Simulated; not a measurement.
# Notes on FeICl

```
CELL_PARAMETERS angstrom
4.65027 0.03539 0.13922
0.07503 9.49659 0.13616
0.12252 0.05652 4.09746
ATOMIC_POSITIONS crystal
Fe 0.03575 0.09562 0.49982
Fe 0.48752 0.89651 0.97043
I 0.04404 0.90329 0.99769
I 0.52526 0.09251 0.49164
Cl 0.99538 0.30584 0.98997
Cl 0.51538 0.68926 0.49036
```

The numbers come from plane-wave PAW DFT: r2SCAN, spin-orbit coupling, 500 eV, 4×2×5 (shifted by 0, 0, 0.5 steps) k points, cold occupations (width 0.0686 eV). Nothing was relaxed.

Magnetic state (reached from a saved solution, and it need not be the lowest): Fe1 along (0.03, 0.01, 1.00), Fe2 along (0.03, 0.01, 1.00).

**Question.** How is the charge shared?

**Answer.** Bader charges in e: Fe +0.86 to +0.90, I -0.29 to -0.23, Cl -0.62. In the mean Fe gives up most and Cl takes most.

**Question.** Is it stable against the elements?

**Answer.** 0.40 eV an atom against the elements' usual phases (free molecules for gases, crystals otherwise, with no correction for O₂ or N₂), so at this geometry it isn't bound against them. Relaxing would lower it.

**Question.** What happens at the Fermi level?

**Answer.** It is a metal, with about 2.9 states/eV a cell as the mean within 0.25 eV of the Fermi level, mostly Fe d (63 %), I p (19 %) and Cl p (14 %).

**Question.** What does the stress say?

**Answer.** The pressure is 11.1 GPa (compression positive), so with the atoms held at these fractions the cell would first expand; the forces are large, so a full relaxation may end otherwise. The principal stresses -2.6, -0.9, 36.7 GPa differ, so its shape would change too.

**Question.** Give the spin moments.

**Answer.** Fe1 3.24, Fe2 3.27 μB of spin moment in Bader basins; net size 7.49 μB a cell.

Origin: a cell with some sites substituted, so it need not be a known compound. Caveats: semilocal functionals often miss the gap of such magnets; the k mesh is coarse if the cell is a metal; atoms or cell far from equilibrium.

Timing: the run behind this (6 atoms in its input) took 7.9 min of wall time on 2 threads (processor not recorded). The program was a development build.
